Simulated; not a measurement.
## Relaxing rhenium (simple cubic)

Theory: DFT, r2SCAN, plane waves (500 eV) with PAW, scalar-relativistic. (PAW data from PBE, frozen cores regenerated.)

k-point mesh 12×12×12, Fermi-Dirac smearing 0.1 eV, no spin polarisation. Cell and atoms relax.

Starting structure:

```yaml
crystal:
  lattice:
    - [2.5141111682, 0.0, 0.0]
    - [0.0, 2.5141111682, 0.0]
    - [0.0, 0.0, 2.5141111682]
  atoms:
    - { symbol: Re, position: [0.0, 0.0, 0.0] }
hamiltonian:
  xc: r2scan
  pseudopotentials:
    kind: paw
    paw:
      Re: "pseudopotentials/Re.paw"
basis:
  ecutwfc: 500
  fft_grid_basis: typed
kpoints:
  mp_grid: { grid: [12, 12, 12], shift: [0, 0, 0] }
magnetization:
  spin_polarized: false
scf:
  occupations: { method: fermi_dirac, width: 0.1 }
relax:
  max_steps: 60
  f_tol: 0.01
  cell: {}
```

Question: The pressure at the start is 18.7 GPa. By how much does the volume change?

Answer: From 15.89 to 16.87 Å³ per atom, 6.2 %. The final cell has a = 2.565 Å.

Question: How much energy does the relaxation gain?

Answer: 54.0 meV per atom.

Path of the relaxation (the plane waves are chosen anew near the end, which can shift the energy a little):

| step | E − E(final) (meV/atom) | V (Å³/atom) | P (GPa) | max force (eV/Å) |
| --- | --- | --- | --- | --- |
| 0 | 54.04 | 15.891 | 18.66 | 0.000 |
| 1 | 0.70 | 16.947 | -1.28 | 0.000 |
| 2 | 0.35 | 16.870 | -0.03 | 0.000 |
| 3 | 0.00 | 16.870 | -0.02 | 0.000 |

Run time: the r2SCAN relaxation behind this needed 14 s (wall time) on one thread of Intel Xeon Platinum 8259CL (Skylake/Cascade Lake). Launch command: `dft run input.yaml --threads 1 --pin off --max-ram 3584MiB --backend cpu --events-out ev --progress --plain --runs-dir out`. The host was shared with other jobs. The program was a development build.
